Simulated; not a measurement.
A plane-wave DFT run (scalar-relativistic PAW potentials unless the input names others): input and command.

```yaml
crystal:
  lattice:
    - [0.0, 2.9870586662, 2.9870586662]
    - [2.9870586662, 0.0, 2.9870586662]
    - [2.9870586662, 2.9870586662, 0.0]
  atoms:
    - { symbol: Hf, position: [0.0, 0.0, 0.0] }
    - { symbol: Cr, position: [0.25, 0.25, 0.25] }
    - { symbol: Cr, position: [0.75, 0.75, 0.75] }
basis:
  ecutwfc: 420
kpoints:
  mp_grid: { grid: [14, 14, 14] }
hamiltonian:
  xc: pbe
scf:
  occupations: { method: methfessel_paxton, width: 2.0 }
  max_iter: 100
output:
  forces: true
  eigenvalues: true
  stress: true
```

```bash
dft run input.yaml --threads 1 --pin off --max-ram 2560MiB --backend cpu --events-out ev --progress --plain --runs-dir out
```

Abridged log:
```
band count auto-derived: 41 (N_el = 54.0; filled up to band 27; 33 by the electrons, moments and atoms)
Pseudopotentials: kind: paw
Pseudopotential: Hf, paw, valence charge 26, recommended cutoff 420 eV (normal)
Pseudopotential: Cr, paw, valence charge 14, recommended cutoff 420 eV (normal)
Functional definition: PBE
Crystal: 3 atoms, lattice volume = 53.304 Å³
Basis set: ecut = 420 eV, 1037 PW (Γ), exchange–correlation on 60×60×60 points (8 copies of the dense FFT grid, shifted against one another)
Bands: 41, of which v1, the nominal top of the filled ones, is band 27 counted from 1 (26 counted from 0)
Symmetry: 48 space group operations
Space group: Fm-3m (ITA 225), of the structure as read, at distance tolerance 3.8e-5 Å
k-points: 104 of 2744
Initial density: superposition of atomic densities (neutral atoms: chi_scale 0, normalization atom), corrected by the library's trained network
Initial wavefunctions: pseudopotential atomic-orbital guess
Functional: x = pbe(κ = 0.804, μ = 0.21951497), c = pbe(β = 0.06672455)
SCF iter   1: F=—  HF=-22472.971973 eV  |F-HF|=—  |Δ(HF+E_count)|=         —  Δρ=1.44e-2  dr2=1.35e-1  ethr=1.77e-3  ⟨swp⟩=4.7  Hψ=12792  notcnv=0
SCF iter   2: F=—  HF=-22472.962381 eV  |F-HF|=—  |Δ(HF+E_count)|=   9.59e-3  S|Δr|=    0.00e0  Δρ=1.13e-2  dr2=5.61e-2  ethr=2.51e-4  ⟨swp⟩=1.2  Hψ=5227  notcnv=0
SCF iter   3: F=—  HF=-22472.956751 eV  |F-HF|=—  |Δ(HF+E_count)|=   5.63e-3  S|Δr|=    0.00e0  Δρ=3.74e-3  dr2=7.19e-3  ethr=1.04e-4  ⟨swp⟩=2.3  Hψ=6151  notcnv=0
SCF iter   4: F=—  HF=-22472.955905 eV  |F-HF|=—  |Δ(HF+E_count)|=   8.45e-4  S|Δr|=    0.00e0  Δρ=8.45e-4  dr2=4.42e-4  ethr=1.33e-5  ⟨swp⟩=2.4  Hψ=6009  notcnv=0
SCF iter   5: F=—  HF=-22472.955828 eV  |F-HF|=—  |Δ(HF+E_count)|=   7.70e-5  S|Δr|=    0.00e0  Δρ=1.80e-4  dr2=6.39e-6  ethr=8.18e-7  ⟨swp⟩=2.0  Hψ=5108  notcnv=0
SCF iter   6: F=—  HF=-22472.955836 eV  |F-HF|=—  |Δ(HF+E_count)|=   7.78e-6  S|Δr|=    0.00e0  Δρ=3.30e-5  dr2=2.79e-7  ethr=1.18e-8  ⟨swp⟩=2.0  Hψ=6154  notcnv=0
SCF iter   7: F=-22472.955836 eV  HF=-22472.955836 eV  |F-HF|=1.56e-9  |Δ(HF+E_count)|=   2.59e-7  S|Δr|=    0.00e0  Δρ=4.56e-6  dr2=6.12e-9  ethr=1.85e-10  ⟨swp⟩=5.3  Hψ=16970  notcnv=0
SCF 1 converged in 7 iterations: F = -22472.955836 eV  dr2 = 6.12e-9
SCF converged after 7 iterations
Stability not checked: this state was not tested for a lower state beside it, because cold or Methfessel-Paxton smearing, or corrected tetrahedra, fill the levels in a way that the test cannot read (fill_not_monotonic; see scf.lower_state_search)
Free energy (F): -22472.955836 eV
Harris-Foulkes:  -22472.955836 eV  (|F-HF|=1.56e-9)
Internal energy: -22471.273898 eV  (E = F + TS)
E sigma→0 (E₀):  -22472.535352 eV
Entropy (-TS):   -1.681938 eV (-560.646 meV/atom)
Fermi energy:    15.745496 eV
--- Forces (eV/Å), atoms counted from 1 ---
  atom   1  Hf     0.00000000     0.00000000     0.00000000
  atom   2  Cr     0.00000000     0.00000000     0.00000000
  atom   3  Cr     0.00000000     0.00000000     0.00000000
--- Stress (GPa, compression-positive) ---
        4.162726       0.000000       0.000000
        0.000000       4.162726       0.000000
        0.000000       0.000000       4.162726
  P = ⅓ Tr σ = 4.1627 GPa (41.627 kbar)
```

What should be changed?

The fault is a smearing of electronvolts (scf.occupations: {"method": "gaussian", "width": 0.1} → {"method": "methfessel_paxton", "width": 2.0}, the first being the value of the sound run). Setting it back cures it. The run converged all the same, with an energy at zero smearing 82.54 meV/atom below the reference's, pressure 4.16 GPa, largest force 0.000 eV/Å, no gap on the mesh, so convergence alone doesn't show that an input is right. A reference run on usual settings, whose relaxation ended at this geometry, converged, and the end of its own relaxation has pressure 0.00 GPa, largest force 0.000 eV/Å, no gap on the mesh.

It took 7.3 s on 1 thread of AMD EPYC 7B13 (Zen 3) (shared host), peak memory 0.52 GiB.